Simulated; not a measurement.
Computed with DFT PBE, scalar-relativistic, plane waves, PAW. All cells share a 420 eV cutoff and Γ-centred k meshes spaced at most about 0.3 Å⁻¹ (about 0.25 or finer for metals, 2π included). No spin polarisation.

Temperature and zero-point effects are left out.

Task: Order these relaxed structures of Ta₂NbO₃ by energy, lowest first, with the energy over the lowest of them.
A.

```xyz
6
Lattice="2.8934 0.0000 0.0000 0.0137 4.1046 0.0000 0.5231 1.3109 6.1557" Properties=species:S:1:pos:R:3 pbc="T T T"
Ta    2.1021    3.6333    3.9989
Ta    1.2602    1.5391    2.3191
Nb    2.9066    0.2467    0.1877
O     0.5805    3.6140    5.6107
O     1.5034    3.5898    1.6915
O     1.9309    1.5712    4.6591
```

B.

```xyz
6
Lattice="2.5540 1.4746 3.9606 -2.5540 1.4746 3.9606 0.0000 -2.9491 3.9606" Properties=species:S:1:pos:R:3 pbc="T T T"
Ta    0.0000    0.0000    9.2275
Ta    0.0000    0.0000    2.6543
Nb    0.0000    0.0000    5.9409
O    -1.2770   -0.7373    3.9606
O     1.2770   -0.7373    3.9606
O     0.0000    1.4746    3.9606
```

Result: A (0 meV/atom), B (380 meV/atom). Forms: A P1; B R-3m. Counting O atoms around Nb and Ta (those within 1.25 times the shortest such distance or 1.15 times the sum of covalent radii; a plus sign parts nearer from farther groups; a slash parts the counts of unlike sites): A has Ta 2+1/5, Nb 6; B has Ta 3, Nb 6. Origin: A, invented, then shaken at random and relaxed again; B, invented.

Spin–orbit coupling, which can matter for Ta, is left out. In P1, R-3m an odd number of electrons in the primitive cell allows no gap without spin; a larger cell or a magnetic state could open one. A magnetic state wasn't ruled out in cells without spin, among them P1, R-3m. Cells relaxed within their symmetry can be saddle points. Some structure types and database cells were kept out of the candidates from the start, so a known form may be missing.
